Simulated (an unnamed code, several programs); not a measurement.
An ordered 4-atom cell of In2PN on the zincblende lattice (R3m), relaxed with PBE in the unnamed code (plane waves, PAW): it is trigonal, R3m (No. 160); conventional cell a = 3.874 Å, c = 19.381 Å, 20.99 Å³ an atom. N has 4 In at 2.19–2.32 Å; P has 4 In at 2.49–2.58 Å; In has 3 N at 2.32 Å and 1 P at 2.58 Å; In has 1 N at 2.19 Å and 3 P at 2.49 Å. The cell was then scaled with its shape and fractional coordinates held, which makes it stiffer than a relaxed compression. No spin polarisation and no zero-point or thermal motion; the cell was built from a prototype and may be hypothetical.

```csv
V (Å³/atom),E (meV/atom)
19.728,21.59
20.357,5.17
20.987,0.00
22.246,16.58
```

Task: Pass a cubic E = c₀ + c₁u + c₂u² + c₃u³, with u = V − 20.829 Å³, through these points.

Result: c₀ = 0.33, c₁ = -4.055, c₂ = 12.586, c₃ = -1.1520 (meV and Å³).

Task: Where is the minimum, and what bulk modulus follows?

Result: dE/du = 0 at u = +0.165, so V₀ = 20.99 Å³. B = V₀ d²E/dV² = 20.99 × (2c₂ + 6c₃u) = 20.99 × 24.034 = 505 meV/Å³, and 1 meV/Å³ is 0.16022 GPa: 81 GPa. A third-order Birch-Murnaghan fit to all five points gives 21.00 Å³ and 80 GPa.

Task: Predict the energy and the pressure at the withheld volume, 21.616 Å³.

Result: With u = +0.787: E ≈ 4.37 meV and P = −dE/dV ≈ -2.18 GPa. The run gives 4.31 meV and, from its stress, -2.17 GPa.

Run times: 5 of the runs behind this (PBE single point; inputs of 4 atoms) took 3.4 to 3.7 s of wall time each (median 3.6 s), on 2 threads of Arm Neoverse V1. Launch command: `dft run input.yaml --threads 2 --pin off --max-ram 2764MiB --backend cpu --events-out ev --progress --plain --runs-dir out`. The hosts were shared, and the unnamed code was a development build.
